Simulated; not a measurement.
Level of theory: DFT PBE, scalar-relativistic, plane waves, PAW, and for the lanthanide a 4f-in-core norm-conserving potential. All cells share a 690 eV cutoff and Γ-centred k meshes spaced about 0.3 Å⁻¹ or finer (0.25 for metals, 2π included). No spin polarisation.

Relaxed structures of TbGa₂O₃, with energies over the first row. Coordination counts O atoms around Ga and Tb (those within 1.25 times the shortest such distance or 1.15 times the sum of covalent radii, 1.27 where that leaves under three; a plus sign parts nearer from farther groups; the shortest distance is added where it exceeds 1.18 times the sum of covalent radii).

```csv
#,form,sites,V (Å³/atom),coordination,ΔE (meV/atom)
1,P4/mmm,"Tb 1d; Ga 2g; O 2h, 1b",14.3,"Tb 6, Ga 4+1 from 2.3 Å",0
2,C2/m,"Tb 2a; Ga 4i; O 4i, 2b",15.3,"Tb 6, Ga 5 from 2.3 Å",88
3,P-3m1,"Tb 1a; Ga 2d; O 2d, 1b",14.7,"Tb 6, Ga 1+3",104
```

A further structure, relaxed alike:

```cif
data_structure
_symmetry_space_group_name_H-M 'P 1'
_symmetry_Int_Tables_number 1
_cell_length_a 4.5341
_cell_length_b 4.5341
_cell_length_c 4.5341
_cell_angle_alpha 83.532
_cell_angle_beta 83.532
_cell_angle_gamma 83.532
_cell_volume 91.56
loop_
_atom_site_label
_atom_site_type_symbol
_atom_site_fract_x
_atom_site_fract_y
_atom_site_fract_z
_atom_site_occupancy
Tb1 Tb 0.00000 0.00000 0.00000 1
Ga1 Ga 0.66991 0.66991 0.66991 1
Ga2 Ga 0.33009 0.33009 0.33009 1
O1 O 0.00000 0.50000 0.00000 1
O2 O 0.50000 0.00000 0.00000 1
O3 O 0.00000 0.00000 0.50000 1
```

**Question.** Where does it fall in the ranking, and at what energy?

**Answer.** It falls between rows 1 and 2, 49 meV/atom above row 1, with space group R-3m (No. 166) and 15.3 Å³/atom. Counting O atoms around Ga and Tb, this cell has Tb 6, Ga 3 from 2.2 Å and row 1 has Tb 6, Ga 4+1 from 2.3 Å. Tb is surrounded by 6 O at 2.27 Å and 2 Ga at 2.87 Å; Ga has 3 O at 2.25 Å and 1 Tb at 2.87 Å; O is surrounded by 2 Ga at 2.25 Å and 2 Tb at 2.27 Å.

The k mesh leaves some 4 meV/atom of noise in the energy of each metallic cell. In P4/mmm, R-3m, C2/m, P-3m1 an odd number of valence electrons (the lanthanide is held trivalent, its 4f shell in the core) allows no gap without spin; another valence of the lanthanide, a larger cell or a magnetic state could open one. Row 1 has imaginary phonons (to 417i cm⁻¹), so it is a saddle point at this level. Other cells relaxed within their symmetry can be saddle points.

The lanthanide is trivalent by construction, without f bands, f moments or other valences.

Wall time of the runs, where recorded: PBE cell relaxation (4 runs, 6 atoms), 40 s to 4.9 min each on one thread; PBE phonon run, 6.9 min on 3 threads. They ran on Intel Xeon 6975P-C (Granite Rapids). Launch command of the longest: `dft run input.yaml --threads 3 --pin off --max-ram 8448MiB --backend cpu --events-out ev --progress --plain --runs-dir out`. The times give a sense of scale, and aren't a controlled comparison. The hosts were shared, and the program was a development build.
